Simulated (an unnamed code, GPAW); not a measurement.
# A Ti chain with one Pd atom in line: relaxation, then transmission at several levels

How well does a Ti chain with one Pd atom in line conduct once its atoms have relaxed, and how much do cheaper levels lose?

Program: GPAW 26.7.0 and the unnamed code. Level of theory: unnamed-code plane waves; relaxation of the junction with the lead ends held; PAW set soft_1, in the first sound run; inputs show where later runs differ. Results are calculated unless marked as measured.

## 1. Set-up

The cell holds 17 atoms: 16 Ti and 1 Pd. Its edges and angles: a = 9.000 Å, b = 9.000 Å, c = 39.181 Å, α = 90.0°, β = 90.0°, γ = 90.0°. Regions: left lead, 8 atoms (8 Ti); channel, 1 atom (1 Pd); right lead, 8 atoms (8 Ti). Vacuum lies along a and b. The structure is stacked along c, and the current runs across the ab planes.

## 2. Relaxation

Transmission follows bond lengths closely, so the atoms between the held lead ends are relaxed first, from a slightly shaken start that lets symmetry break.

The input, input.yaml:

```yaml
crystal:
  lattice:
    - [9.0, 0.0, 0.0]
    - [0.0, 9.0, 0.0]
    - [0.0, 0.0, 39.1812]
  atoms:
    - { symbol: Ti, position: [0.5, 0.5, 0.0293508111] }
    - { symbol: Ti, position: [0.5, 0.5, 0.0880524333] }
    - { symbol: Ti, position: [0.5, 0.5, 0.1467540555] }
    - { symbol: Ti, position: [0.5, 0.5, 0.2054556777] }
    - { symbol: Ti, position: [0.5, 0.5, 0.2641572999] }
    - { symbol: Ti, position: [0.5, 0.5, 0.3228589221] }
    - { symbol: Ti, position: [0.5036708748, 0.5011281043, 0.3811471026] }
    - { symbol: Ti, position: [0.4957991938, 0.4936845958, 0.4402764374] }
    - { symbol: Pd, position: [0.4972981097, 0.4970928135, 0.4998300439] }
    - { symbol: Ti, position: [0.4998271799, 0.4924107239, 0.5604461935] }
    - { symbol: Ti, position: [0.493243848, 0.506198747, 0.6188916379] }
    - { symbol: Ti, position: [0.5, 0.5, 0.6771410779] }
    - { symbol: Ti, position: [0.5, 0.5, 0.7358427001] }
    - { symbol: Ti, position: [0.5, 0.5, 0.7945443223] }
    - { symbol: Ti, position: [0.5, 0.5, 0.8532459445] }
    - { symbol: Ti, position: [0.5, 0.5, 0.9119475667] }
    - { symbol: Ti, position: [0.5, 0.5, 0.9706491889] }
kpoints:
  mp_grid: { grid: [1, 1, 2] }
hamiltonian:
  xc: pbe
  pseudopotentials: { kind: paw, paw: { folder: soft_1 } }
scf:
  occupations: { method: fermi_dirac, width: 0.1 }
relax:
  f_tol: 0.03
  max_steps: 80
  constraints: [{ sites: [0, 1, 2, 3, 4, 5, 11, 12, 13, 14, 15, 16] }]
```

Run with:

```sh
> dft run input.yaml --threads 4 --pin off --max-ram 8192MiB --backend cpu --events-out ev --progress --plain --runs-dir out
```

Numbers of over 12 decimals in the logs are rounded to 6 here.

The program printed:

```text
Engine: dft, x86_64-unknown-linux-gnu
Pseudopotentials: kind: paw
Pseudopotential: Ti, paw, valence charge 12, recommended cutoff 420 eV (normal), soft_1/Ti.paw
Pseudopotential: Pd, paw, valence charge 18, recommended cutoff 420 eV (normal), soft_1/Pd.paw
Functional definition: PBE
  parameter kappa = 0.804
  parameter beta = 0.066725
  exchange = pbe_x(kappa = kappa, mu = beta*pi^2/3)
  correlation = pbe_c(beta = beta)
Crystal: 17 atoms, lattice volume = 3173.677 Å³
Basis set: ecut = 420 eV, 61927 PW (Γ), exchange–correlation on 128×128×540 points (8 copies of the dense FFT grid, shifted against one another)
Bands: 126, of which v1, the nominal top of the filled ones, is band 105 counted from 1 (104 counted from 0)
Symmetry: 1 space group operations
Space group: P1 (ITA 1), of the structure as read, at distance tolerance 1.5e-4 Å
k-points: 2
Non-local potential: Ti, projectors of the file, l = 0: 3, l = 1: 2, l = 2: 3, l = 3: 1
Non-local potential: Pd, projectors of the file, l = 0: 2, l = 1: 2, l = 2: 2, l = 3: 1
PAW form: soft (Blöchl's): semilocal exchange-correlation on the pseudo side does not see the compensation charge
PAW one-centre angular grid: Ti, 590 points (default); XC on 64 Gauss nodes
PAW one-centre angular grid: Pd, 590 points (default); XC on 64 Gauss nodes
Initial density: superposition of atomic densities (neutral atoms: chi_scale 0, normalization atom)
Initial wavefunctions: pseudopotential atomic-orbital guess
Functional: x = pbe(κ = 0.804, μ = 0.219515), c = pbe(β = 0.066725)
SCF iter   1: F=—  HF=-46941.395256 eV  |F-HF|=—  |Δ(HF+E_count)|=         —  Δρ=7.41e-2  dr2=7.29e2  ethr=3.10e-3  ⟨swp⟩=7.5  Hψ=2024  notcnv=0
automatic band count: the SCF goes on with 147 bands, as 126 were too few: the levels above may hold too much charge
preconditioner: auto → LDOS  [metal: Δε(μ)=0.107 eV  Ē_g=2.111 eV  σ=0.100 eV  W_gap=0.24  n_scr=288 (ndim 8)  ℏωp=5.7 eV  f_vac=0.664  D(μ)=59.32/eV (n_scr^D=346)  β→1.0]
SCF iter   2: F=—  HF=-46932.775842 eV  |F-HF|=—  |Δ(HF+E_count)|=    8.62e0  Δρ=6.12e-2  dr2=1.51e2  ethr=3.10e-3  ⟨swp⟩=17.0  Hψ=2310  notcnv=0
SCF iter   3: F=—  HF=-46914.700443 eV  |F-HF|=—  |Δ(HF+E_count)|=    1.81e1  Δρ=2.15e-2  dr2=3.00e1  ethr=3.10e-3  ⟨swp⟩=11.0  Hψ=1380  notcnv=0
SCF iter   4: F=—  HF=-46909.948619 eV  |F-HF|=—  |Δ(HF+E_count)|=    4.75e0  Δρ=7.18e-3  dr2=4.76e0  ethr=3.10e-3  ⟨swp⟩=4.5  Hψ=795  notcnv=0  defer=1
SCF iter   5: F=—  HF=-46909.200958 eV  |F-HF|=—  |Δ(HF+E_count)|=   7.48e-1  Δρ=5.48e-3  dr2=1.50e0  ethr=2.27e-3  ⟨swp⟩=15.5  Hψ=1788  notcnv=0  defer=1
SCF iter   6: F=—  HF=-46909.185879 eV  |F-HF|=—  |Δ(HF+E_count)|=   1.51e-2  Δρ=5.76e-3  dr2=3.21e0  ethr=7.12e-4  ⟨swp⟩=8.5  Hψ=1003  notcnv=0  defer=1
SCF iter   7: F=—  HF=-46909.048502 eV  |F-HF|=—  |Δ(HF+E_count)|=   1.37e-1  Δρ=3.22e-3  dr2=1.00e0  ethr=7.12e-4  ⟨swp⟩=3.5  Hψ=500  notcnv=0  defer=1
SCF iter   8: F=—  HF=-46908.981430 eV  |F-HF|=—  |Δ(HF+E_count)|=   6.71e-2  Δρ=1.04e-3  dr2=1.08e-1  ethr=4.76e-4  ⟨swp⟩=2.5  Hψ=382  notcnv=0
SCF iter   9: F=—  HF=-46908.973132 eV  |F-HF|=—  |Δ(HF+E_count)|=   8.30e-3  Δρ=3.20e-4  dr2=6.63e-3  ethr=5.16e-5  ⟨swp⟩=2.0  Hψ=355  notcnv=0
SCF iter  10: F=—  HF=-46908.973945 eV  |F-HF|=—  |Δ(HF+E_count)|=   8.13e-4  Δρ=1.53e-4  dr2=1.37e-3  ethr=3.16e-6  ⟨swp⟩=3.0  Hψ=498  notcnv=0
SCF iter  11: F=—  HF=-46908.973979 eV  |F-HF|=—  |Δ(HF+E_count)|=   3.45e-5  Δρ=8.65e-5  dr2=4.44e-4  ethr=6.54e-7  ⟨swp⟩=3.0  Hψ=438  notcnv=0
SCF iter  12: F=—  HF=-46908.973982 eV  |F-HF|=—  |Δ(HF+E_count)|=   2.53e-6  Δρ=3.14e-5  dr2=6.27e-5  ethr=2.12e-7  ⟨swp⟩=2.5  Hψ=394  notcnv=0
SCF iter  13: F=-46908.973969 eV  HF=-46908.973985 eV  |F-HF|=1.55e-5  |Δ(HF+E_count)|=   3.00e-6  Δρ=1.75e-5  dr2=1.80e-5  ethr=1.07e-8  ⟨swp⟩=5.0  Hψ=892  notcnv=0
SCF 1 converged in 13 iterations: F = -46908.973969 eV  dr2 = 1.80e-5
  greatest PAW one-centre occupation: 0.999 electrons in one spin orbital (limit 2), on the Pd atom at site 8 (counted from 0), in its partial waves of l = 0
relax step   1: F+E_penalty+E_count = -46908.97396945 eV  Δ(F+E_penalty+E_count) = +0.000e0 eV  max|allowed force component| = 1.254e0 eV/Å  Δτ_max = 0.0000 Å  (13 SCF iters, dr2 threshold 2.25e-5 eV, accepted)
Bands: 147, of which v1, the nominal top of the filled ones, is band 105 counted from 1 (104 counted from 0)
Initial density: handed on by an earlier stage of this run
Initial wavefunctions: those handed on with the density
iter 1 solved again at ethr=2.74e-3 eV; its pass at ethr=3.10e-3 eV (dr2=5.76e0 eV) is discarded
SCF iter   1: F=—  HF=-46909.194192 eV  |F-HF|=—  |Δ(HF+E_count)|=         —  Δρ=4.99e-3  dr2=6.20e0  ethr=2.74e-3  ⟨swp⟩=1.0  Hψ=930  notcnv=0
preconditioner: auto → LDOS  [metal: Δε(μ)=0.029 eV  Ē_g=1.856 eV  σ=0.100 eV  W_gap=0.07  n_scr=288 (ndim 8)  ℏωp=5.7 eV  f_vac=0.693  D(μ)=64.80/eV (n_scr^D=370)  β→1.0]
SCF iter   2: F=—  HF=-46909.143927 eV  |F-HF|=—  |Δ(HF+E_count)|=   5.03e-2  Δρ=2.29e-3  dr2=2.29e-1  ethr=2.74e-3  ⟨swp⟩=1.0  Hψ=294  notcnv=0
SCF iter   3: F=—  HF=-46909.113798 eV  |F-HF|=—  |Δ(HF+E_count)|=   3.01e-2  Δρ=7.35e-4  dr2=5.74e-2  ethr=1.09e-4  ⟨swp⟩=2.0  Hψ=378  notcnv=0
SCF iter   4: F=—  HF=-46909.112574 eV  |F-HF|=—  |Δ(HF+E_count)|=   1.22e-3  Δρ=4.18e-4  dr2=1.45e-2  ethr=2.73e-5  ⟨swp⟩=1.0  Hψ=340  notcnv=0
SCF iter   5: F=—  HF=-46909.112296 eV  |F-HF|=—  |Δ(HF+E_count)|=   2.78e-4  Δρ=1.83e-4  dr2=2.10e-3  ethr=6.90e-6  ⟨swp⟩=2.0  Hψ=297  notcnv=0
SCF iter   6: F=—  HF=-46909.112266 eV  |F-HF|=—  |Δ(HF+E_count)|=   3.01e-5  Δρ=8.43e-5  dr2=6.04e-4  ethr=1.00e-6  ⟨swp⟩=2.0  Hψ=317  notcnv=0
SCF iter   7: F=-46909.112191 eV  HF=-46909.112259 eV  |F-HF|=6.83e-5  |Δ(HF+E_count)|=   6.65e-6  Δρ=2.84e-5  dr2=7.97e-5  ethr=4.68e-8  ⟨swp⟩=4.0  Hψ=894  notcnv=0
SCF 2 converged in 7 iterations: F = -46909.112191 eV  dr2 = 7.97e-5
relax step   2: F+E_penalty+E_count = -46909.11219086 eV  Δ(F+E_penalty+E_count) = -1.382e-1 eV  max|allowed force component| = 1.185e0 eV/Å  Δτ_max = 0.0475 Å  (7 SCF iters, dr2 threshold 9.82e-5 eV, accepted)
SCF iter   1: F=—  HF=-46913.135027 eV  |F-HF|=—  |Δ(HF+E_count)|=         —  Δρ=3.46e-2  dr2=2.76e2  ethr=3.10e-3  ⟨swp⟩=5.0  Hψ=1017  notcnv=0
preconditioner: auto → LDOS  [metal: Δε(μ)=0.192 eV  Ē_g=1.905 eV  σ=0.100 eV  W_gap=0.43  n_scr=288 (ndim 8)  ℏωp=5.7 eV  f_vac=0.693  D(μ)=38.46/eV (n_scr^D=166)  β→1.0]
SCF iter   2: F=—  HF=-46912.145174 eV  |F-HF|=—  |Δ(HF+E_count)|=   9.90e-1  Δρ=2.89e-2  dr2=1.35e2  ethr=3.10e-3  ⟨swp⟩=3.0  Hψ=639  notcnv=0
SCF iter   3: F=—  HF=-46910.234337 eV  |F-HF|=—  |Δ(HF+E_count)|=    1.91e0  Δρ=1.25e-2  dr2=3.13e1  ethr=3.10e-3  ⟨swp⟩=2.0  Hψ=402  notcnv=0
[...]
SCF 3 converged in 12 iterations: F = -46909.654923 eV  dr2 = 8.62e-6
relax step   3: F+E_penalty+E_count = -46909.65492327 eV  Δ(F+E_penalty+E_count) = -5.427e-1 eV  max|allowed force component| = 8.404e-1 eV/Å  Δτ_max = 0.1949 Å  (12 SCF iters, dr2 threshold 8.77e-5 eV, accepted)
[... from here on, the SCF cycles and remarks between the steps are left out ...]
relax step   4: F+E_penalty+E_count = -46909.49721081 eV  Δ(F+E_penalty+E_count) = +1.577e-1 eV  max|allowed force component| = 3.816e0 eV/Å  Δτ_max = 0.1967 Å  (10 SCF iters, dr2 threshold 1.00e-4 eV, rejected (line search))
relax step   5: F+E_penalty+E_count = -46909.80942664 eV  Δ(F+E_penalty+E_count) = -1.545e-1 eV  max|allowed force component| = 5.934e-1 eV/Å  Δτ_max = 0.0964 Å  (14 SCF iters, accepted)
relax step   6: F+E_penalty+E_count = -46909.90419361 eV  Δ(F+E_penalty+E_count) = -9.477e-2 eV  max|allowed force component| = 4.738e-1 eV/Å  Δτ_max = 0.1000 Å  (7 SCF iters, dr2 threshold 1.00e-4 eV, accepted)
relax step   7: F+E_penalty+E_count = -46910.04626170 eV  Δ(F+E_penalty+E_count) = -1.421e-1 eV  max|allowed force component| = 3.992e-1 eV/Å  Δτ_max = 0.1440 Å  (8 SCF iters, dr2 threshold 1.00e-4 eV, accepted)
relax step   8: F+E_penalty+E_count = -46910.18255298 eV  Δ(F+E_penalty+E_count) = -1.363e-1 eV  max|allowed force component| = 3.786e-1 eV/Å  Δτ_max = 0.2000 Å  (8 SCF iters, dr2 threshold 1.00e-4 eV, accepted)
relax step   9: F+E_penalty+E_count = -46910.27975740 eV  Δ(F+E_penalty+E_count) = -9.720e-2 eV  max|allowed force component| = 1.914e-1 eV/Å  Δτ_max = 0.1921 Å  (7 SCF iters, dr2 threshold 1.00e-4 eV, accepted)
relax step  10: F+E_penalty+E_count = -46910.37240718 eV  Δ(F+E_penalty+E_count) = -9.265e-2 eV  max|allowed force component| = 2.372e-1 eV/Å  Δτ_max = 0.1952 Å  (9 SCF iters, dr2 threshold 9.37e-6 eV, accepted)
relax step  11: F+E_penalty+E_count = -46910.42579324 eV  Δ(F+E_penalty+E_count) = -5.339e-2 eV  max|allowed force component| = 2.243e-1 eV/Å  Δτ_max = 0.1961 Å  (9 SCF iters, dr2 threshold 1.44e-5 eV, accepted)
relax step  12: F+E_penalty+E_count = -46910.44459991 eV  Δ(F+E_penalty+E_count) = -1.881e-2 eV  max|allowed force component| = 6.377e-2 eV/Å  Δτ_max = 0.1710 Å  (8 SCF iters, dr2 threshold 4.50e-5 eV, accepted)
relax step  13: F+E_penalty+E_count = -46910.45086642 eV  Δ(F+E_penalty+E_count) = -6.267e-3 eV  max|allowed force component| = 7.058e-2 eV/Å  Δτ_max = 0.2000 Å  (12 SCF iters, accepted)
relax step  14: F+E_penalty+E_count = -46910.45581998 eV  Δ(F+E_penalty+E_count) = -4.954e-3 eV  max|allowed force component| = 1.250e-1 eV/Å  Δτ_max = 0.1290 Å  (11 SCF iters, accepted)
relax step  15: F+E_penalty+E_count = -46910.45843640 eV  Δ(F+E_penalty+E_count) = -2.616e-3 eV  max|allowed force component| = 9.854e-2 eV/Å  Δτ_max = 0.1714 Å  (8 SCF iters, dr2 threshold 1.56e-5 eV, accepted)
relax step  16: F+E_penalty+E_count = -46910.45888752 eV  Δ(F+E_penalty+E_count) = -4.511e-4 eV  max|allowed force component| = 3.464e-2 eV/Å  Δτ_max = 0.0500 Å  (8 SCF iters, dr2 threshold 6.04e-6 eV, accepted)
SCF iter   1: F=—  HF=-46910.461281 eV  |F-HF|=—  |Δ(HF+E_count)|=         —  Δρ=6.44e-4  dr2=2.12e-2  ethr=6.10e-5  ⟨swp⟩=3.0  Hψ=638  notcnv=0
preconditioner: auto → LDOS  [metal: Δε(μ)=0.017 eV  Ē_g=1.765 eV  σ=0.100 eV  W_gap=0.04  n_scr=288 (ndim 8)  ℏωp=5.7 eV  f_vac=0.692  D(μ)=57.34/eV (n_scr^D=330)  β→1.0]
SCF iter   2: F=—  HF=-46910.461369 eV  |F-HF|=—  |Δ(HF+E_count)|=   8.84e-5  Δρ=4.83e-4  dr2=1.14e-2  ethr=1.01e-5  ⟨swp⟩=2.0  Hψ=557  notcnv=0
SCF iter   3: F=—  HF=-46910.458848 eV  |F-HF|=—  |Δ(HF+E_count)|=   2.52e-3  Δρ=1.29e-4  dr2=8.91e-4  ethr=5.43e-6  ⟨swp⟩=2.0  Hψ=465  notcnv=0
SCF iter   4: F=—  HF=-46910.458783 eV  |F-HF|=—  |Δ(HF+E_count)|=   6.52e-5  Δρ=5.14e-5  dr2=1.30e-4  ethr=4.24e-7  ⟨swp⟩=2.0  Hψ=352  notcnv=0
SCF iter   5: F=—  HF=-46910.458775 eV  |F-HF|=—  |Δ(HF+E_count)|=   7.93e-6  Δρ=2.07e-5  dr2=2.18e-5  ethr=6.21e-8  ⟨swp⟩=2.0  Hψ=403  notcnv=0
SCF iter   6: F=—  HF=-46910.459090 eV  |F-HF|=—  |Δ(HF+E_count)|=   3.15e-4  Δρ=9.93e-6  dr2=5.91e-6  ethr=1.04e-8  ⟨swp⟩=2.0  Hψ=492  notcnv=0
SCF iter   7: F=—  HF=-46910.459090 eV  |F-HF|=—  |Δ(HF+E_count)|=   2.01e-8  Δρ=4.46e-6  dr2=9.51e-7  ethr=2.81e-9  ⟨swp⟩=2.0  Hψ=396  notcnv=0
SCF iter   8: F=—  HF=-46910.459090 eV  |F-HF|=—  |Δ(HF+E_count)|=   1.05e-7  Δρ=1.44e-6  dr2=1.12e-7  ethr=4.53e-10  ⟨swp⟩=2.0  Hψ=396  notcnv=0
SCF iter   9: F=-46910.459090 eV  HF=-46910.459090 eV  |F-HF|=1.69e-8  |Δ(HF+E_count)|=   4.89e-8  Δρ=7.26e-7  dr2=3.29e-8  ethr=4.76e-11  ⟨swp⟩=4.0  Hψ=797  notcnv=0
SCF 17 converged in 9 iterations: F = -46910.459090 eV  dr2 = 3.29e-8
relax step  17: F+E_penalty+E_count = -46910.45909003 eV  Δ(F+E_penalty+E_count) = -2.025e-4 eV  max|allowed force component| = 1.441e-2 eV/Å  Δτ_max = 0.0191 Å  (9 SCF iters, accepted)
SCF converged after 9 iterations
Free energy (F): -46910.459090 eV
Harris-Foulkes:  -46910.459090 eV  (|F-HF|=1.69e-8)
Internal energy: -46908.619327 eV  (E = F + TS)
E sigma→0 (E₀):  -46909.539209 eV
Entropy (-TS):   -1.839763 eV (-108.221 meV/atom)
Fermi energy:    -1.859359 eV
--- Per-component energies (eV) ---
  E_band       = -5915.456413
  E_kinetic    = 4995.627228
  E_local      = -52905.394770  (includes V_loc(G=0)·N_el)
  E_nonlocal   = 1404.525979
  E_hartree    = 23154.925598
  E_xc         = -1952.598779
  E_vxc        = -2441.196107  (∫ρ·V_xc dr)
  E_paw        = -20528.546750  (= ΣΔE_a)
  E_vpaw       = -3278.876910  (= ΣTr[D̂ρ^β])
  E_aug_tail   = -0.001042  (compensation charges beyond the density's cutoff)
  E_ewald      = -1077.156791
  E_smearing   = -1.839763  (= −TS)
  E_closure    = -0.000000  (closes the sum)
  Σ components = -46910.459090   (vs F -46910.459090, Δ=0.00e0)
--- Forces (eV/Å), atoms counted from 1 ---
  atom   1  Ti    -0.00001032     0.00026236    -0.04323890
  atom   2  Ti     0.00000613    -0.00062471    -0.06747550
  atom   3  Ti     0.00003274    -0.00001875     0.30911919
  atom   4  Ti     0.00003536    -0.00234285    -0.77584971
  atom   5  Ti    -0.00008085     0.00327501     1.99264860
  atom   6  Ti     0.00025751     0.00045621    -1.51373989
  atom   7  Ti     0.00017490    -0.00063212     0.00639912
  atom   8  Ti    -0.00100474     0.00166608     0.00002368
  atom   9  Pd    -0.00025336    -0.00208317    -0.00543626
  atom  10  Ti     0.00216933    -0.00086388     0.01440952
  atom  11  Ti    -0.00172795     0.00132679    -0.01296400
  atom  12  Ti     0.00043234    -0.00091009     1.51074602
  atom  13  Ti    -0.00009202     0.00291857    -1.99399647
  atom  14  Ti     0.00001261    -0.00203495     0.77932177
  atom  15  Ti     0.00005037    -0.00006095    -0.31234788
  atom  16  Ti    -0.00001667    -0.00045057     0.06949532
  atom  17  Ti     0.00001400     0.00009873     0.04276133
  max |Σ_I F_I| component: 1.24e-4 eV/Å
--- Relaxed structure (17 steps of the walk, 16 accepted, 0 SCFs on fresh bases) ---
  F+E_penalty+E_count = -46910.45909003 eV   max|allowed force component| = 1.441e-2 eV/Å
  atoms:
    - { symbol: Ti, position: [0.5, 0.5, 0.029351] }
    - { symbol: Ti, position: [0.5, 0.5, 0.0880524333] }
    - { symbol: Ti, position: [0.5, 0.5, 0.1467540555] }
    - { symbol: Ti, position: [0.5, 0.5, 0.205456] }
    - { symbol: Ti, position: [0.5, 0.5, 0.2641572999] }
    - { symbol: Ti, position: [0.5, 0.5, 0.3228589221] }
    - { symbol: Ti, position: [0.499746, 0.511739, 0.399484] }
    - { symbol: Ti, position: [0.498934, 0.532844, 0.447743] }
    - { symbol: Pd, position: [0.491814, 0.686609, 0.500658] }
    - { symbol: Ti, position: [0.498668, 0.526633, 0.552190] }
    - { symbol: Ti, position: [0.499719, 0.508734, 0.600553] }
    - { symbol: Ti, position: [0.5, 0.5, 0.6771410779] }
    - { symbol: Ti, position: [0.5, 0.5, 0.7358427001] }
    - { symbol: Ti, position: [0.5, 0.5, 0.7945443223] }
    - { symbol: Ti, position: [0.5, 0.5, 0.853246] }
    - { symbol: Ti, position: [0.5, 0.5, 0.911948] }
    - { symbol: Ti, position: [0.5, 0.5, 0.970649] }
```

Elapsed: 3.4 min, on 4 threads of Intel Xeon Platinum 8488C (Sapphire Rapids), shared host; peak memory 4.8 GiB; 13 min of CPU time.

Step by step:

| step | energy less that of the first step (eV) | largest force component (eV/Å) |
| --- | --- | --- |
| 1 | 0.0000 | 1.2536 |
| 2 | -0.1382 | 1.1849 |
| 3 | -0.6810 | 0.8404 |
| 4 | -0.5232 | 3.8161 |
| 5 | -0.8355 | 0.5934 |
| 6 | -0.9302 | 0.4738 |
| 7 | -1.0723 | 0.3992 |
| 8 | -1.2086 | 0.3786 |
| 9 | -1.3058 | 0.1914 |
| 10 | -1.3984 | 0.2372 |
| 11 | -1.4518 | 0.2243 |
| 12 | -1.4706 | 0.0638 |
| 13 | -1.4769 | 0.0706 |
| 14 | -1.4819 | 0.1250 |
| 15 | -1.4845 | 0.0985 |
| 16 | -1.4849 | 0.0346 |
| 17 | -1.4851 | 0.0144 |

Relaxation step 4 was tried and not accepted.

The atoms that moved most (Å):

| atom | dx | dy | dz | length |
| --- | --- | --- | --- | --- |
| Pd9 | -0.049 | 1.706 | 0.032 | 1.707 |
| Ti7 | -0.035 | 0.095 | 0.718 | 0.726 |
| Ti11 | 0.058 | 0.023 | -0.719 | 0.721 |
| Ti8 | 0.028 | 0.352 | 0.293 | 0.459 |
| Ti10 | -0.010 | 0.308 | -0.323 | 0.447 |

This step gave:

| Property | Result |
| --- | --- |
| free energy | -46910.4591 eV |
| smearing term TS | 1.840 eV |
| symmetry operations | 1 |

The relaxation lowered the energy of the cell by 1.49 eV.

(Part 1 of 4 ends here.)

[Logs are printed without paths, hosts, clocks, repeated set-up lines and the standing remarks that a program may print on its own settings, such as how far it seeks lower states.]

[Hosts, paths, dates, database ids (printed as entryN), source tags and the programs' standing remarks are cut or masked in the printed files.]
